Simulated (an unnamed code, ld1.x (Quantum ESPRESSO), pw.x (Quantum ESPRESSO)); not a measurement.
**What a changed setting does to a pw.x run (diamond Os)**

Potential: PAW, ld1.x (Quantum ESPRESSO) 7.5, PBEsol; core [Kr] 4d10 4f14, reference 5s2 5p6 5d6 6s2 6p0; waves: 5s (bound): rcut 1.30, rcutus 1.40 bohr; 6s (bound): rcut 1.30, rcutus 1.40 bohr; 5p (bound): rcut 2.10, rcutus 2.20 bohr; 6p (bound, empty): rcut 2.10, rcutus 2.20 bohr; 5d (bound): rcut 1.56, rcutus 1.66 bohr; 5d channel at 0.2 Ry: rcut 1.56, rcutus 1.66 bohr; local part: all-electron potential smoothed inside 2.15 bohr (lloc = -1); core correction: Bessel-smoothed model core, default radius (core density twice the valence density); augmentation: BESSEL, radius 1.50 bohr.

The reference run (k-mesh 8³, cutoffs 75/600 Ry, Fermi–Dirac 0.01 Ry, mixing_beta 0.4, conv_thr 1e-9, no spin) gives -0.22 GPa at 20.823 Å³/atom, where all-electron LAPW gives 0.05 GPa. This run, with its own iteration cap, changes smearing to fermi, a wrong or extreme entry chosen on purpose.

```
&control
  calculation='scf', prefix='x', pseudo_dir='./', outdir='./tmp', tstress=.true., disk_io='none'
/
&system
  ibrav=0, nat=2, ntyp=1, ecutwfc=75, ecutrho=600, nbnd=26,
  occupations='smearing', smearing='fermi', degauss=0.01
/
&electrons
  conv_thr=1e-09, mixing_beta=0.4, electron_maxstep=70
/
ATOMIC_SPECIES
Os 1.0 Os.UPF
CELL_PARAMETERS angstrom
  0.00000000 2.75115103 2.75115103
  2.75115103 0.00000000 2.75115103
  2.75115103 2.75115103 0.00000000
ATOMIC_POSITIONS crystal
Os 0.0000 0.0000 0.0000
Os 0.2500 0.2500 0.2500
K_POINTS automatic
8 8 8 0 0 0
```

```bash
pw.x < Os.scf.in > Os.scf.out
```

**Question.** How does the run end?

**Answer.** It stops with "set_occupations: smearing fermi unknown".

```
Error in routine  set_occupations (1):
      smearing fermi unknown
```

Time and hardware: one of the runs behind this took 2.6 s on one thread of Arm Neoverse V1. The host was shared with other jobs.
